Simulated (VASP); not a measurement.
# Si2Ni in VASP: work function with PBE

Aim: the work function of Si2Ni with PBE.

Program: VASP 6.6.1. These are calculated values, not measurements. Logs are shortened: lines on timing, memory, paths and dates and some standing lists are left out, and cuts for length are marked.

## Step 1: The slab as given

The cell holds a slab with vacuum, 6 atoms: a = 3.867 Å, b = 3.867 Å, c = 36.940 Å, α = 90.00°, β = 90.00°, γ = 120.00°.

The cell was built by a generator and needn't be a form met in nature.

## Step 2: Work function, PBE

Contents of INCAR:

```
SYSTEM = Si2Ni
PREC = Accurate
ENCUT = 520
EDIFF = 1E-7
ISMEAR = 1
SIGMA = 0.1
LREAL = .FALSE.
LASPH = .TRUE.
NELM = 100
ALGO = Normal
ISIF = 2
LWAVE = .FALSE.
LCHARG = .TRUE.
LDIPOL = .TRUE.
IDIPOL = 3
DIPOL = 0.5 0.5 0.500
GGA = PE
LVHAR = .TRUE.
LVACPOTAV = .TRUE.
KPAR = 2
```

Contents of KPOINTS:

```
regular mesh
0
G
  10 10 1
  0 0 0
```

Contents of POSCAR:

```
Si2Ni                                   
1.0
    3.8668983000      0.0000000000      0.0000000000
   -1.9334491000      3.3488322000      0.0000000000
    0.0000000000      0.0000000000     36.9399364200
  Si              Ni            
     4     2
Direct
     1.0000000000000000    0.0000000000000000    0.4403905709888305
     0.3333330000000032    0.6666669999999968    0.4774797970721843
     0.6666669999999968    0.3333330000000032    0.5225229329278143
     0.0000000000000000    1.0000000000000000    0.5596094290111695
     0.6666669999999968    0.3333330000000032    0.4588139981972488
     0.3333330000000032    0.6666669999999968    0.5411832618027521
```

Potentials or basis: VASP PAW PBE potentials, release 64 (Si, Ni).

Command:

```bash
$ cat potpaw_PBE.64/Si/POTCAR potpaw_PBE.64/Ni/POTCAR > POTCAR
$ mpirun -np 2 vasp_std > vasp.out
```

OUTCAR:

```text
SYSTEM = Si2Ni
   PREC = Accurate
   ENCUT = 520
   EDIFF = 1E-7
   ISMEAR = 1
   LREAL = .FALSE.
   LASPH = .TRUE.
   NELM = 100
   ISIF = 2
   GGA = PE

 ion  position               nearest neighbor table
   1  0.000  0.000  0.440-   5 2.33   5 2.33   5 2.33   2 2.62   2 2.62   2 2.62
   2  0.333  0.667  0.477-   5 2.34   5 2.34   5 2.34   6 2.35   1 2.62   1 2.62   1 2.62   3 2.78
                             3 2.78   3 2.78
   3  0.667  0.333  0.523-   6 2.34   6 2.34   6 2.34   5 2.35   4 2.62   4 2.62   4 2.62   2 2.78
                             2 2.78   2 2.78
   4  0.000  0.000  0.560-   6 2.33   6 2.33   6 2.33   3 2.62   3 2.62   3 2.62
   5  0.667  0.333  0.459-   1 2.33   1 2.33   1 2.33   2 2.34   2 2.34   2 2.34   3 2.35
   6  0.333  0.667  0.541-   4 2.33   4 2.33   4 2.33   3 2.34   3 2.34   3 2.34   2 2.35

  LATTYP: Found a hexagonal cell.
 ALAT       =     3.8668983000
 C/A-ratio  =     9.5528595671

  Lattice vectors:

 A1 = (   3.8668983000,   0.0000000000,   0.0000000000)
 A2 = (  -1.9334491000,   3.3488322000,   0.0000000000)
 A3 = (   0.0000000000,   0.0000000000,  36.9399364200)

Analysis of symmetry for initial positions (statically):
=====================================================================
 Subroutine PRICEL returns:
 Original cell was already a primitive cell.

 Routine SETGRP: Setting up the symmetry group for a
 hexagonal supercell.

 Subroutine GETGRP returns: Found 12 space group operations
 (whereof 12 operations were pure point group operations)
 out of a pool of 24 trial point group operations.

The static configuration has the point symmetry D_3d.

Analysis of symmetry for dynamics (positions and initial velocities):
=====================================================================
 Subroutine PRICEL returns:
 Original cell was already a primitive cell.

 Routine SETGRP: Setting up the symmetry group for a
 hexagonal supercell.

 Subroutine GETGRP returns: Found 12 space group operations
 (whereof 12 operations were pure point group operations)
 out of a pool of 24 trial point group operations.

The dynamic configuration has the point symmetry D_3d.

 Subroutine INISYM returns: Found 12 space group operations
 (whereof 12 operations are pure point group operations),
 and found     1 'primitive' translations

----------------------------------------------------------------------------------------

                                     Primitive cell

  volume of cell :     478.3572

  direct lattice vectors                    reciprocal lattice vectors
     3.866898300  0.000000000  0.000000000     0.258605198  0.149305775  0.000000000
    -1.933449100  3.348832200  0.000000000     0.000000000  0.298611558  0.000000000
     0.000000000  0.000000000 36.939936420     0.000000000  0.000000000  0.027070972

  length of vectors
     3.866898300  3.866898308 36.939936420     0.298611558  0.298611558  0.027070972

  position of ions in fractional coordinates (direct lattice)
     0.000000000  0.000000000  0.440390571
     0.333333000  0.666667000  0.477479797
     0.666667000  0.333333000  0.522522933
     0.000000000  0.000000000  0.559609429
     0.666667000  0.333333000  0.458813998
     0.333333000  0.666667000  0.541183262

  ion indices of the primitive-cell ions
   primitive index   ion index
                 1           1
                 2           2
                 3           3
                 4           4
                 5           5
                 6           6

----------------------------------------------------------------------------------------

 KPOINTS: regular mesh

Automatic generation of k-mesh.
 Grid dimensions read from file:
 generate k-points for:   10   10    1

 Generating k-lattice:

  Cartesian coordinates                     Fractional coordinates (reciprocal lattice)
     0.025860520  0.014930578  0.000000000     0.100000000 -0.000000000  0.000000000
     0.000000000  0.029861156  0.000000000     0.000000000  0.100000000  0.000000000
     0.000000000  0.000000000  0.027070972     0.000000000  0.000000000  1.000000000

  Length of vectors
     0.029861156  0.029861156  0.027070972

  Shift w.r.t. Gamma in fractional coordinates (k-lattice)
     0.000000000  0.000000000  0.000000000

 Subroutine IBZKPT returns following result:
 ===========================================

 Found     14 irreducible k-points:

 Following reciprocal coordinates:
            Coordinates               Weight
  0.000000  0.000000  0.000000      1.000000
  0.100000  0.000000  0.000000      6.000000
  0.200000  0.000000  0.000000      6.000000
  0.300000  0.000000  0.000000      6.000000
  0.400000  0.000000  0.000000      6.000000
  0.500000  0.000000  0.000000      3.000000
  0.100000  0.100000  0.000000      6.000000
  0.200000  0.100000  0.000000     12.000000
  0.300000  0.100000  0.000000     12.000000
  0.400000  0.100000  0.000000     12.000000
  0.200000  0.200000  0.000000      6.000000
  0.300000  0.200000  0.000000     12.000000
  0.400000  0.200000  0.000000      6.000000
  0.300000  0.300000  0.000000      6.000000
   k-points           NKPTS =     14   k-points in BZ     NKDIM =     14   number of bands    NBANDS=     22
   number of dos      NEDOS =    301   number of ions     NIONS =      6
   total plane-waves  NPLWV = 252000
   dimension x,y,z NGX =    30 NGY =   30 NGZ =  280
   dimension x,y,z NGXF=    60 NGYF=   60 NGZF=  560
   ions per type =               4   2
   NGX,Y,Z   is equivalent  to a cutoff of  12.90, 12.90, 12.60 a.u.
   NGXF,Y,Z  is equivalent  to a cutoff of  25.80, 25.80, 25.20 a.u.
 SYSTEM =  Si2Ni
   PREC   = accura    normal or accurate (medium, high low for compatibility)
   ISTART =      0    job   : 0-new  1-cont  2-samecut
   ICHARG =      2    charge: 1-file 2-atom 10-const
   ISPIN  =      1    spin polarized calculation?
   LNONCOLLINEAR =      F non collinear calculations
   LSORBIT =      F    spin-orbit coupling
   LASPH  =      T    aspherical Exc in radial PAW
   ENCUT  =  520.0 eV  38.22 Ry    6.18 a.u.   7.19  7.19 68.68*2*pi/ulx,y,z
   NELM   =    100;   NELMIN=  2; NELMDL= -5     # of ELM steps
   EDIFF  = 0.1E-06   stopping-criterion for ELM
   LREAL  =      F    real-space projection
   EDIFFG = 0.1E-05   stopping-criterion for IOM
   NSW    =      0    number of steps for IOM
   IBRION =     -1    ionic relax: 0-MD 1-quasi-New 2-CG
   NFREE  =      0    steps in history (QN), initial steepest desc. (CG)
   ISIF   =      2    stress and relaxation
   ISYM   =      2    0-nonsym 1-usesym 2-fastsym
   POTIM  = 0.5000    time-step for ionic-motion
   TEBEG  =    0.0;   TEEND  =   0.0 temperature during run
   PSTRESS=    0.0 pullay stress
   NELECT =      36.0000    total number of electrons
   NUPDOWN=      -1.0000    fix difference up-down
   EMIN   =  10.00;   EMAX   =-10.00  energy-range for DOS
   EFERMI =   0.00;   METHOD = LEGACY
   ISMEAR =     1;   SIGMA  =   0.10  broadening in eV -4-tet -1-fermi 0-gaus
   EFERMI_NEDOS =   21; number of points for ismear=-14 and -15
   IALGO  =     38    algorithm
   IMIX   =      4    mixing-type and parameters
     AMIX     =   0.40;   BMIX     =  1.00
     AMIX_MAG =   1.60;   BMIX_MAG =  1.00
  volume/ion in A,a.u.               =      79.73       538.02
  Fermi-wavevector in a.u.,A,eV,Ry     =   0.691181  1.306142  6.499921  0.477731
  Thomas-Fermi vector in A             =   1.772759
   LORBIT       =      0    0 simple, 1 ext, 2 COOP (PROOUT), +10 PAW based schemes
   GGA     = PE    functional components
   LHFCALC =     F    Hartree Fock is set to
   AEXX    =    0.0000 exact exchange contribution
   IVDW    =     0    specifies the selected vdW correction
   LEPSILON=     F    determine dielectric tensor
   LRPA    =     F    only Hartree local field effects (RPA)
 non-spin polarized calculation
 Methfessel and Paxton  Order N= 1 SIGMA  =   0.10
  energy-cutoff  :      520.00
  volume of cell :      478.36
 maximum number of plane-waves:     12923
 NGX is ok and might be reduce to    30
   NGX = 15   NGY = 15   NGZ =137

 dipolmoment           0.000000      0.000000      0.000001 electrons x Angstroem

 number of electron      35.9999986 magnetization

 dipolmoment           0.000000      0.000000     -0.000033 electrons x Angstroem

 Free energy of the ion-electron system (eV)
  ---------------------------------------------------
  ext. energy  EPLUGINS =         0.00000000
  ---------------------------------------------------
  free energy    TOTEN  =       -33.05244176 eV

  energy without entropy =      -33.04768459  energy(sigma->0) =      -33.05085604

 E-fermi :  -2.1089     XC(G=0):  -2.4263

 val. band max:       -2.1259737117   @ k =   0.2000   0.0000   0.0000
 cond. band min:      -2.0757498108   @ k =   0.4000   0.1000   0.0000
 fundamental gap:      0.0502239008
 Fermi energy:        -2.1088595616

 k-point     1 :       0.0000    0.0000    0.0000
  band No.  band energies     occupation
      1     -14.9747      2.00000
      2     -13.1658      2.00000
      3      -9.4106      2.00000
      4      -6.8158      2.00000
      5      -6.8158      2.00000
      6      -6.6382      2.00000
[... 14 lines left out ...]
     21      -0.3162     -0.00000
     22       0.1807      0.00000

 k-point     2 :       0.1000    0.0000    0.0000
  band No.  band energies     occupation
      1     -14.8467      2.00000
      2     -13.0394      2.00000
      3      -9.3574      2.00000
      4      -7.2100      2.00000
      5      -6.8013      2.00000
      6      -6.7734      2.00000
[... 14 lines left out ...]
     21      -0.2800     -0.00000
     22       0.1715      0.00000
[... 273 lines left out ...]
     21       0.0117      0.00000
     22       1.0911      0.00000

 k-point    14 :       0.3000    0.3000    0.0000
  band No.  band energies     occupation
      1     -11.7744      2.00000
      2     -10.9480      2.00000
      3     -10.5191      2.00000
      4     -10.1260      2.00000
      5      -8.1432      2.00000
      6      -7.6157      2.00000
[... 14 lines left out ...]
     21       0.6868      0.00000
     22       1.3132      0.00000

------------------------ aborting loop because EDIFF is reached ----------------------------------------

 vacuum level on the upper side and lower side of the slab       (xc-potential included)        -0.064        -0.064

  FORCE on cell =-STRESS in cart. coord.  units (eV):
  Direction    XX          YY          ZZ          XY          YZ          ZX
  --------------------------------------------------------------------------------------
  -------------------------------------------------------------------------------------
  Total       -1.9637341     -1.9637342     -0.0036969     -0.0000000     -0.0000000     -0.0000000
  in kB       -6.5771991     -6.5771993     -0.0123820     -0.0000001     -0.0000000     -0.0000000
  external PRESSURE =      -4.3889268 kB  Pullay stress =       0.0000000 kB

 VOLUME and BASIS-vectors are now :
 -----------------------------------------------------------------------------
  energy-cutoff  :      520.00
  volume of cell :      478.36
      direct lattice vectors                 reciprocal lattice vectors
     3.866898300  0.000000000  0.000000000     0.258605198  0.149305775  0.000000000
    -1.933449100  3.348832200  0.000000000     0.000000000  0.298611558  0.000000000
     0.000000000  0.000000000 36.939936420     0.000000000  0.000000000  0.027070972

 POSITION                                       TOTAL-FORCE (eV/Angst)
 -----------------------------------------------------------------------------------
      0.00000      0.00000     16.26800         0.000000     -0.000000      0.013763
     -0.00000      2.23256     17.63807        -0.000000     -0.000000     -0.018972
      1.93345      1.11628     19.30196        -0.000000      0.000000      0.018972
      0.00000      0.00000     20.67194        -0.000000      0.000000     -0.013763
      1.93345      1.11628     16.94856         0.000000      0.000000     -0.013333
     -0.00000      2.23256     19.99128        -0.000000     -0.000000      0.013333
 -----------------------------------------------------------------------------------
    total drift:                                0.000000     -0.000000      0.009813

  FREE ENERGIE OF THE ION-ELECTRON SYSTEM (eV)
  ---------------------------------------------------
  free  energy   TOTEN  =       -33.0524417627 eV

  energy  without entropy=      -33.0476845941  energy(sigma->0) =      -33.05085604

 vacuum level on the upper side and lower side of the slab         2.431         2.431
```

Run time: 2 min. Hardware: 2 MPI ranks of Intel Xeon 6975P-C (Granite Rapids), shared host; peak memory 0.58 GiB.

Results:

| Item | Value |
| --- | --- |
| Free energy | -33.0524 eV |
| Largest force | 0.019 eV/Å |
| Band gap on the k mesh | none (metal or under the smearing width) |
| Work function of the upper face | 4.54 eV |
| Work function of the lower face | 4.54 eV |

Forces in eV/Å, atoms in the order of the input:
```
Si   0.000  0.000  0.014
Si   0.000  0.000 -0.019
Si   0.000  0.000  0.019
Si   0.000  0.000 -0.014
Ni   0.000  0.000 -0.013
Ni   0.000  0.000  0.013
```

Spin polarisation is off, so any magnetic state and its effect on volume and gap are missing.
